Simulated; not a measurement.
The elements of this relaxed trial crystal are hidden behind letters.

```
lattice vectors (Å)
   5.1272    0.0000    0.0000
   0.0000    5.1272    0.0000
   0.0000    0.0000    3.9651
fractional positions
X 0.0000 0.0000 0.0000
Z 0.5000 0.0000 0.5000
Z 0.0000 0.5000 0.5000
```

Theory: DFT PBE, scalar-relativistic, plane waves, PAW. Settings of the last relaxation (3-atom cell): 420 eV, 6×6×8 k points, Gaussian smearing of 0.02 eV, no spin polarisation.

```
Space group                              : P4/mmm (No. 123)
Conventional cell                        : a = 5.127 Å, c = 3.965 Å
Volume per atom                          : 34.75 Å³
Density                                  : 3.94 g/cm³
Energy over the elements                 : −1.990 eV/atom
Gap on the 6×6×8 mesh of the 3-atom cell : 2.15 eV
```

Energies are uncorrected and count from the elements' standard states at the same level.

**Question.** X is an s-block element of period 5 and Z is a p-block element of period 4. Which elements are they?

**Answer.** X = Sr, Z = Br, so the formula is SrBr2. Density times volume gives a mean mass of 3.94 × 34.75/1.6605 = 82.5 u per atom, and this set has 82.5 u. Among the elements that the hints allow, noble gases aside, only these give it. Around Sr lie 8 Br at 3.24 Å and 2 Sr at 3.97 Å; Br is surrounded by 4 Sr at 3.24 Å, 4 Br at 3.63 Å and 2 Br at 3.97 Å.

Kohn–Sham gaps at this level usually fall short of measured ones. A structure relaxed within its symmetry needn't be a true minimum.

Wall times with 3 atoms in the input, where recorded: PBE single point, 1.2 s; PBE cell relaxation (2 runs), 5.5 to 17 s each. They ran on one thread of Intel Xeon 6975P-C (Granite Rapids). Launch command: `dft run input.yaml --threads 1 --pin off --max-ram 2048MiB --backend cpu --events-out ev --progress --plain --runs-dir out`. The times give a sense of scale, and aren't a controlled comparison. The hosts were shared, and the program was a development build.
